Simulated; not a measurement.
**Electric field gradients in TeO**

All numbers below come from an electronic-structure code, DFT PBEsol, scalar-relativistic, plane waves, PAW. Settings: 420 eV plane-wave cutoff, Γ-centred 18×18×18 mesh, Fermi-Dirac smearing of 0.15 eV. No spin polarisation.

Equilibrium structure at this level:
```
CELL_PARAMETERS angstrom
1.62613 0.93885 3.90225
-1.62613 0.93885 3.90225
0.00000 -1.87770 3.90225
ATOMIC_POSITIONS crystal
Te 0.08084 0.08084 0.08084
O 0.91916 0.91916 0.91916
```

The cell was built by swapping an element in a database structure (itself possibly hypothetical) and relaxing; it need not be the stable form of this composition. In a metal these results depend on the k mesh and the smearing. A semilocal functional can close a gap that the real compound has. Spin–orbit coupling is left out, which matters for gradients at heavy nuclei.

Give V_zz (10²¹ V/m²) and the asymmetry η at each distinct site.

## Answers

| atom | V_zz | η |
| --- | --- | --- |
| Te (atom 1) | 17.45 | 0.00 |
| O (atom 2) | 8.59 | 0.00 |

Cost: 1 run of about 0.25 core-minutes, on Intel Xeon 6975P-C (Granite Rapids) (shared hosts).